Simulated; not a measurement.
# Bi started on a Zn site and a Zn vacancy, 7.37 Å apart on the ideal sites in rutile ZnF2, 71 atoms, charge 0

Theory: DFT, PBEsol, PAW, plane waves.

Command:

```sh
dft run in.yaml --threads 8 --pin off --max-ram 118750MiB --runs-dir r --events-out ev --progress --plain --backend cuda --devices 0,
```

The input less its lattice and atoms (starting moments on atoms near the defect: 1 μB in all):

```yaml
crystal:
  symmetry: { detect: false }
kpoints:
  mp_grid: { grid: [1, 1, 1], shift: [0.25, 0.25, 0.25] }
hamiltonian:
  xc: pbesol
magnetization:
  spin_polarized: true
scf:
  occupations: { method: fermi_dirac, width: 0.01 }
relax:
  f_tol: 0.03
  max_steps: 80
  escape_saddle: false
  adjacent_minimum: "off"
output:
  forces: true
  eigenvalues: true
  populations: true
```

Start:

```xyz
71
Lattice="9.4342 0.0000 0.0000 0.0000 9.4342 0.0000 0.0000 0.0000 9.3859" Properties=species:S:1:pos:R:3 pbc="T T T"
Zn    9.4244    0.0313    3.1223
Zn    0.0045    9.4241    6.2394
Zn    9.4221    4.7351    0.0020
Zn    9.4182    4.7519    3.1176
Zn    9.4154    4.7395    6.2726
Zn    4.7213    9.4195    9.3803
Zn    4.7306    0.0088    3.1277
Zn    4.7099    0.0224    6.2511
Zn    4.7164    4.7145    0.0151
Zn    4.7313    4.7139    6.2393
Zn    2.3308    2.3858    1.5462
Zn    2.3724    2.3766    4.6640
Zn    2.3397    2.3509    7.8084
Zn    2.3906    7.0335    1.5400
Zn    2.3789    7.1084    4.6940
Zn    2.3673    7.0940    7.8148
Zn    7.0408    2.3716    1.5429
Zn    7.0639    2.3948    4.7062
Zn    7.0857    2.3438    7.7989
Zn    7.0435    7.0763    1.5762
Zn    7.0727    7.0706    4.6702
Zn    7.0512    7.0506    7.8021
Bi    4.7484    4.7622    3.1111
F     1.4292    1.3971    9.3826
F     1.4281    1.3893    3.1255
F     1.4399    1.4052    6.2592
F     1.4137    6.1593    0.0012
F     1.4387    6.1506    3.1114
F     1.4487    6.1477    6.2729
F     6.1160    1.4110    0.0274
F     6.1353    1.3719    3.1389
F     6.1616    1.4413    6.2517
F     6.1555    6.1616    0.0088
F     6.1536    6.1270    3.1502
F     6.1614    6.1692    6.2497
F     3.2603    3.2842    0.0007
F     3.2709    3.2635    3.1104
F     3.2851    3.2710    6.2438
F     3.2673    7.9961    9.3664
F     3.2818    8.0239    3.1083
F     3.2906    8.0287    6.2767
F     8.0041    3.2749    0.0203
F     8.0004    3.3149    3.1376
F     8.0119    3.2646    6.2374
F     7.9265    7.9816    9.3715
F     8.0313    7.9543    3.1654
F     8.0105    8.0088    6.2429
F     0.9282    3.8078    1.5577
F     0.9272    3.7884    4.7235
F     0.9293    3.7928    7.8353
F     0.9306    8.5114    1.5570
F     0.9694    8.5108    4.7123
F     0.9218    8.5131    7.8254
F     5.6231    3.8028    1.5741
F     5.6211    3.7607    4.7096
F     5.6313    3.7586    7.8439
F     5.6504    8.4712    1.5737
F     5.6354    8.4939    4.6980
F     5.6662    8.5295    7.8123
F     3.8258    0.9311    1.5546
F     3.7966    0.9343    4.6491
F     3.7685    0.9071    7.8241
F     3.7862    5.6250    1.5718
F     3.7777    5.6087    4.7069
F     3.7720    5.6218    7.8420
F     8.5207    0.9361    1.5799
F     8.5310    0.9600    4.7204
F     8.5345    0.9221    7.8336
F     8.5016    5.6364    1.5568
F     8.5191    5.6218    4.6843
F     8.5130    5.6414    7.8485
```

Steps:

```tsv
step	energy less the first (eV)	largest force component (eV/Å)
start	0.000	3.271
1	-3.739	1.526
2	-4.475	0.800
3	-4.675	0.220
4	-4.696	0.051
5	-4.698	0.054
6	-4.705	0.069
7	-4.707	0.041
8	-4.712	0.049
9	-4.716	0.124
10	-4.721	0.080
11	-4.723	0.033
12	-4.724	0.015
```

End:

```
Zn Bi F
1.0
     9.43424    0.00000    0.00000
     0.00000    9.43424    0.00000
     0.00000    0.00000    9.38586
Zn Bi F
22 1 48
Direct
  0.99416 0.00658 0.33169
  0.99889 0.00092 0.67977
  0.00012 0.49852 0.99898
  0.00390 0.49670 0.33277
  0.00038 0.49829 0.66666
  0.50100 0.99937 0.99911
  0.50279 0.99522 0.33298
  0.50145 0.99918 0.66650
  0.50365 0.49552 0.98830
  0.50363 0.49583 0.67783
  0.23691 0.23154 0.15933
  0.24653 0.24112 0.50484
  0.24981 0.24681 0.83691
  0.23728 0.76178 0.15760
  0.23791 0.76134 0.50221
  0.24695 0.75320 0.83025
  0.75271 0.24635 0.16691
  0.75249 0.24692 0.50023
  0.75541 0.24435 0.83388
  0.76877 0.76353 0.15891
  0.75994 0.75414 0.50471
  0.75183 0.74904 0.83678
  0.47621 0.52513 0.33037
  0.15563 0.15399 0.99230
  0.14752 0.15404 0.33792
  0.15192 0.15252 0.66867
  0.14373 0.65745 0.99352
  0.17328 0.63644 0.33423
  0.14658 0.65330 0.66509
  0.64888 0.15463 0.00047
  0.64432 0.15791 0.33688
  0.64681 0.15579 0.66327
  0.65132 0.64483 0.00379
  0.67001 0.65819 0.32966
  0.65507 0.64913 0.66695
  0.35600 0.34623 0.00299
  0.34307 0.33076 0.32953
  0.35157 0.34289 0.66815
  0.34385 0.85394 0.99484
  0.36640 0.82253 0.33496
  0.34805 0.85103 0.66419
  0.84584 0.34952 0.00163
  0.84218 0.35474 0.33701
  0.84489 0.35149 0.66318
  0.84667 0.84296 0.99133
  0.84880 0.85128 0.33720
  0.84869 0.84651 0.66925
  0.10027 0.40071 0.16564
  0.10081 0.40013 0.50058
  0.10171 0.40446 0.83231
  0.10412 0.90198 0.19577
  0.09223 0.90881 0.50231
  0.10560 0.89714 0.81493
  0.59892 0.40125 0.16421
  0.59491 0.40540 0.50246
  0.60533 0.39587 0.83201
  0.60004 0.90032 0.16583
  0.60105 0.89985 0.50057
  0.59543 0.89831 0.83207
  0.39918 0.08864 0.16971
  0.39844 0.08956 0.49721
  0.40749 0.09990 0.83173
  0.38544 0.61015 0.12696
  0.38919 0.60537 0.53615
  0.39838 0.60043 0.83181
  0.89358 0.10460 0.18612
  0.90263 0.09585 0.50726
  0.89540 0.10303 0.81929
  0.91011 0.59985 0.16904
  0.90930 0.60037 0.49745
  0.89784 0.59037 0.83181
```

The calculation finished and met its thresholds.

Time: 26 s of wall time on one NVIDIA GB300 with 8 processor threads, on a host shared with other runs; peak host memory 2 GiB.

Q: How much energy did the relaxation gain, and which atom moved most?

A: 4.72 eV in 12 steps, from a start with small random displacements; atom 63 (F) moved 0.43 Å, the median atom 0.08 Å (drift of the whole cell removed).

The moment started at 1 μB and ended at 1.0 μB; no other spin state is shown. The one k point has no symmetry partners, which can distort the end along one axis.
